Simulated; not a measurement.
Level of theory: DFT PBE, scalar-relativistic, plane waves, PAW. Settings: cutoff 420 eV, Γ-centred meshes spaced at most about 0.3 Å⁻¹, and about 0.25 Å⁻¹ or finer for metals (2π included), Gaussian smearing. Spin is collinear in cells that carry moments; the others ran without spin or lost their moments.

All energies are static (0 K, no zero-point motion).

Two relaxed structures of OsI:

A. (parallel moments up to 0.5 μB) Space group Pm-3m (No. 221), cubic, a = 3.385 Å. Os has 8 I at 2.93 Å and 6 Os at 3.39 Å; I has 8 Os at 2.93 Å and 6 I at 3.39 Å.

B. (no moments) Space group R-3m (No. 166), trigonal, a = 3.299 Å, c = 12.631 Å. Around Os lie 6 I at 2.84 Å and 6 Os at 3.30 Å; I has 6 Os at 2.84 Å and 6 I at 3.30 Å.

Task: Which would you expect to be lower, and how large is the difference?

Result: B is lower, by 183 meV/atom. A has the caesium chloride type, space group Pm-3m (No. 221), 19.4 Å³/atom and no gap on its mesh; B has Os and I ordered on fcc sites, space group R-3m (No. 166), 19.8 Å³/atom and no gap. Counting I atoms around Os (those within 1.25 times the shortest such distance or 1.15 times the sum of covalent radii), A has Os 8 and B has Os 6. Their magnetic states differ too. Even the lower one lies +1.65 eV/atom against the reference forms of the elements (uncorrected), so neither is stable at this level. Both come from invented guesses.

Spin–orbit coupling, which can matter for I and Os, is left out. In R-3m an odd number of electrons in the primitive cell allows no gap without spin; a larger cell or a magnetic state could open one. A magnetic state wasn't ruled out in cells without spin, among them R-3m. Another magnetic order may lie lower. Cells relaxed within their symmetry can be saddle points.
